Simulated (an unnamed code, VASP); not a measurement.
## Two plane-wave programs on ZnO2

```xyz
3
Lattice="-1.6663 2.0297 2.2677 1.6663 -2.0297 2.2677 1.6663 2.0297 -2.2677" Properties=species:S:1:pos:R:3 pbc="T T T"
Zn    0.0000    0.0000    0.0000
O     0.0000    0.5408    2.2677
O     1.6663    1.4889    0.0000
```

Change from the starting cell: species swapped into the LaC2 type (Immm, No. 71).

Alike in both runs: task single point; functional PBE; k mesh 6 × 6 × 6; occupations gaussian, width 0.1 eV; no spin polarisation.

|  | VASP | unnamed code |
| --- | --- | --- |
| version | VASP 6.6.1 | unnamed code |
| potentials or method | VASP PAW PBE potentials, release 64 (Zn, O) | scalar-relativistic, plane waves, PAW |
| plane-wave cutoff (eV) | 520 | 420 |
| valence electrons in the cell | 24 | 24 |

|  | VASP | unnamed code | unnamed code less VASP |
| --- | --- | --- | --- |
| gap on the k mesh at the Fermi level (eV) | none | none | - |
| rms of the force components (eV/Å) | 16.312 | 14.377 | -1.9345 |

Atom by atom the forces differ by 1.934 eV/Å (rms over components). A gap of «none» marks a metal or a gap that the smearing closes.

Caveats: the k mesh is coarse (spacing up to 0.41 Å⁻¹), so the values aren't converged; the standard files for N, O and F lose accuracy on very short bonds; forces of over 1 eV/Å show positions far from the minimum, so gaps and moduli don't describe the material at rest.

Cost of the runs:

- unnamed code: 1.7 s of wall time on 1 thread of an Arm Neoverse V1, started by `dft run input.yaml --threads 1 --pin off --max-ram 2048MiB --backend cpu --events-out ev --progress --plain --runs-dir out`.

Each run was timed once on a host shared with other jobs, which can slow it. A time includes anything else that the run computed. The unnamed code was a development build. These times show the scale of the cost.
